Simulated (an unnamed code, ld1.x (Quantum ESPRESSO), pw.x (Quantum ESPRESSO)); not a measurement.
# O: does the ultrasoft potential hold in the solid?

```json
{
  "Element": "oxygen (O)",
  "Generator": "ld1.x (Quantum ESPRESSO) 7.5",
  "Type": "ultrasoft",
  "Functional": "PBE",
  "Relativity": "scalar-relativistic",
  "Frozen core": "[He]",
  "Valence charge": "6",
  "Reference configuration": "2s1.5 2p4.5",
  "Partial waves": "2s (bound): rcut 0.85, rcutus 1.00 bohr; 2s channel at 3.45 Ry: rcut 0.85, rcutus 1.00 bohr; 2p (bound): rcut 1.95, rcutus 2.40 bohr; 2p channel at -0.3 Ry: rcut 1.95, rcutus 2.40 bohr",
  "Local potential": "all-electron potential smoothed inside 0.75 bohr (lloc = -1)",
  "Core correction": "none",
  "Augmentation charge": "built from norm-conserving waves at rcut, not smoothed further"
}
```

Atomic tests: cutoffs needed: 18 Ry and 35 Ry (the cutoffs (Ry, on a coarse ladder) from which the occupation-weighted sum of valence levels, in a spherical-Bessel basis at the reference potential, stays within 10 and 1 mRy of its value at 400 Ry); ghost test: ghost state, extra bound levels that the all-electron valence spectrum of the same l lacks: p at -2.29 eV; a true bound ghost makes a file unfit for plane-wave use (spherical-Bessel basis up to 400 Ry, 20 bohr box); configuration tests: 1 of 7 tests not solved or not reliable.

Crystal test: fcc O in pw.x 7.5, no spin, 18³ k-points, Fermi–Dirac smearing 0.01 Ry, cutoffs 45/600 Ry. The reference is all-electron LAPW (unnamed code) with the same functional, mesh and smearing; V0 and B0 come from Birch–Murnaghan fits to the pressures at five volumes. Errors are pseudo minus all-electron; Δ is the rms difference of the E(V) curves that follow from these fits, minima aligned, over ±6 % about the mean V0. Mesh and smearing are coarse, so the numbers serve the comparison and aren't converged zero-temperature values; the lattice is a test structure that the element need not adopt. Spin polarisation is left out.

| V (Å³/atom) | P all-electron (GPa) | P pseudo (GPa) |
| --- | --- | --- |
| 7.639 | 8.07 | 54.78 |
| 7.840 | 3.82 | 46.13 |
| 8.041 | 0.14 | 38.55 |
| 8.242 | -3.03 | 31.91 |
| 8.443 | -5.77 | 26.07 |

All-electron: a0 = 3.181 Å (V0 = 8.05 Å³/atom), B0 = 135.7 GPa.

Pseudopotential: mean pressure error (GPa): +38.84. The pressure does not cross zero within the volumes sampled, so no fit is given. The largest radius (2.40 bohr) exceeds half the bond length (2.12 bohr), so the spheres overlap, which is one possible source of error among others. This is a poor potential for the solid. Note: ghost state, extra bound levels that the all-electron valence spectrum of the same l lacks: p at -2.29 eV. A true bound ghost makes a file unfit for plane-wave use. Atomic configuration tests: 1 of 7 tests not solved or not reliable. The logarithmic derivative shows an extra or strongly shifted pseudo pole above the reference energy (p near -0.25 Ry).

**Question.** At the middle volume, how do free energy and pressure move when the wave cutoff is lowered (ecutrho held at 600 Ry)?

**Answer.**

| cutoff (Ry) | shift of F (meV/atom) | shift of P (GPa) |
| --- | --- | --- |
| 20 | +167.4 | +0.21 |
| 27 | +80.8 | +1.96 |
| 36 | +21.6 | +0.34 |

The run at the middle volume (195 k-points, 7 iterations) took about 4.9 s on one core of a shared host (Neoverse-V1, 32 threads, 247 GiB, load 44).
